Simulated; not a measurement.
# RbLuS2: a single-point run

Wanted: a converged single-point run for RbLuS2, and a check of what comes out. The structure is shown as the input types it.

Method: DFT PBE+U, scalar-relativistic, plane waves, PAW; settings changed (as first typed).

4 further runs of the same task are left out: 4 set aside as unsound or not needed. Runs told in other sessions of the task aren't counted.

### 1 Starting point

Symmetry: R-3m, No. 166, trigonal system. The conventional cell has a = 4.062 Å, b = 4.062 Å, c = 22.875 Å, α = 90.00°, β = 90.00°, γ = 120.00°. Rb (site symmetry -3m) is surrounded by 6 S at 3.33 Å. Lu (site symmetry -3m) has 6 S at 2.75 Å in its first shell of neighbours. S (site symmetry 3m) has 3 Lu at 2.75 Å and 3 Rb at 3.33 Å in its first shell of neighbours.

Structure file:

```
CELL_PARAMETERS angstrom
4.06209 4.69049 7.62487
-6.09313 1.17262 7.62487
2.03104 -5.86312 7.62487
ATOMIC_POSITIONS crystal
Rb 0.50000 0.50000 0.50000
Rb 0.64286 0.78571 0.07143
Rb 0.78571 0.07143 0.64286
Rb 0.92857 0.35714 0.21429
Rb 0.07143 0.64286 0.78571
Rb 0.21429 0.92857 0.35714
Rb 0.35714 0.21429 0.92857
Lu 0.00000 0.00000 0.00000
Lu 0.14286 0.28571 0.57143
Lu 0.28571 0.57143 0.14286
Lu 0.42857 0.85714 0.71429
Lu 0.57143 0.14286 0.28571
Lu 0.71429 0.42857 0.85714
Lu 0.85714 0.71429 0.42857
S 0.27030 0.27030 0.27030
S 0.41316 0.55602 0.84173
S 0.55602 0.84173 0.41316
S 0.69887 0.12745 0.98459
S 0.84173 0.41316 0.55602
S 0.98459 0.69887 0.12745
S 0.12745 0.98459 0.69887
S 0.72970 0.72970 0.72970
S 0.87255 0.01541 0.30113
S 0.01541 0.30113 0.87255
S 0.15827 0.58684 0.44398
S 0.30113 0.87255 0.01541
S 0.44398 0.15827 0.58684
S 0.58684 0.44398 0.15827
```

### 2 Running it

input.yaml

```yaml
crystal:
  lattice:
    - [4.0620870051, 4.6904940534, 7.6248676066]
    - [-6.0931305076, 1.1726235146, 7.6248676074]
    - [2.0310435025, -5.8631175629, 7.624867609]
  atoms:
    - { symbol: Rb, position: [0.5, 0.5, 0.5] }
    - { symbol: Rb, position: [0.6428571429, 0.7857142857, 0.0714285714] }
    - { symbol: Rb, position: [0.7857142857, 0.0714285714, 0.6428571429] }
    - { symbol: Rb, position: [0.9285714286, 0.3571428571, 0.2142857143] }
    - { symbol: Rb, position: [0.0714285714, 0.6428571429, 0.7857142857] }
    - { symbol: Rb, position: [0.2142857143, 0.9285714286, 0.3571428571] }
    - { symbol: Rb, position: [0.3571428571, 0.2142857143, 0.9285714286] }
    - { symbol: Lu, position: [0.0, 0.0, 0.0] }
    - { symbol: Lu, position: [0.1428571429, 0.2857142857, 0.5714285714] }
    - { symbol: Lu, position: [0.2857142857, 0.5714285714, 0.1428571429] }
    - { symbol: Lu, position: [0.4285714286, 0.8571428571, 0.7142857143] }
    - { symbol: Lu, position: [0.5714285714, 0.1428571429, 0.2857142857] }
    - { symbol: Lu, position: [0.7142857143, 0.4285714286, 0.8571428571] }
    - { symbol: Lu, position: [0.8571428571, 0.7142857143, 0.4285714286] }
    - { symbol: S, position: [0.270302766, 0.270302766, 0.270302766] }
    - { symbol: S, position: [0.4131599088, 0.5560170517, 0.8417313374] }
    - { symbol: S, position: [0.5560170517, 0.8417313374, 0.4131599088] }
    - { symbol: S, position: [0.6988741946, 0.1274456231, 0.9845884803] }
    - { symbol: S, position: [0.8417313374, 0.4131599088, 0.5560170517] }
    - { symbol: S, position: [0.9845884803, 0.6988741946, 0.1274456231] }
    - { symbol: S, position: [0.1274456231, 0.9845884803, 0.6988741946] }
    - { symbol: S, position: [0.729697234, 0.729697234, 0.729697234] }
    - { symbol: S, position: [0.8725543769, 0.0154115197, 0.3011258054] }
    - { symbol: S, position: [0.0154115197, 0.3011258054, 0.8725543769] }
    - { symbol: S, position: [0.1582686626, 0.5868400912, 0.4439829483] }
    - { symbol: S, position: [0.3011258054, 0.8725543769, 0.0154115197] }
    - { symbol: S, position: [0.4439829483, 0.1582686626, 0.5868400912] }
    - { symbol: S, position: [0.5868400912, 0.4439829483, 0.1582686626] }
basis:
  ecutwfc: 420
  xc_grid: 2
kpoints:
  mp_grid: { grid: [2, 2, 2], shift: [0.0, 0.0, 0.0] }
hamiltonian:
  xc: pbe
  hubbard: { sites: [{ species: S, l: p, u_eff: 5.5 }] }
scf:
  occupations: { method: gaussian, width: 0.02 }
  max_iter: 75
output:
  forces: true
  eigenvalues: true
  stress: true
magnetization:
  spin_polarized: true
  initial_magnetization: 7
```

On the command line:

```console
dft run input.yaml --threads 8 --pin off --max-ram 14336MiB --backend cpu --events-out ev --progress --plain --runs-dir out
```

What happens when this is run?

The program finished normally, with warnings (seeded moment not kept). Its log warns: «the starting moments were not kept: the SCF closed with an absolute magnetisation of 6.2e-5 μB, where they sum to 7 μB in size (28 sites) ...»

In the input, magnetization.spin_polarized is true; magnetization.initial_magnetization is 7. A typed moment is only a start; here the run ends at the energy of the run without it (within 1 meV an atom), so the result stands.

No remedy is needed.

Of two timed runs behind this (inputs of 28 atoms), the shorter needed 11 s of wall time and the longer 27 s, on 8 threads of Arm Neoverse V2. Of these: PBE+U single point, 11 s. The hosts were shared with other jobs. The program was a development build.
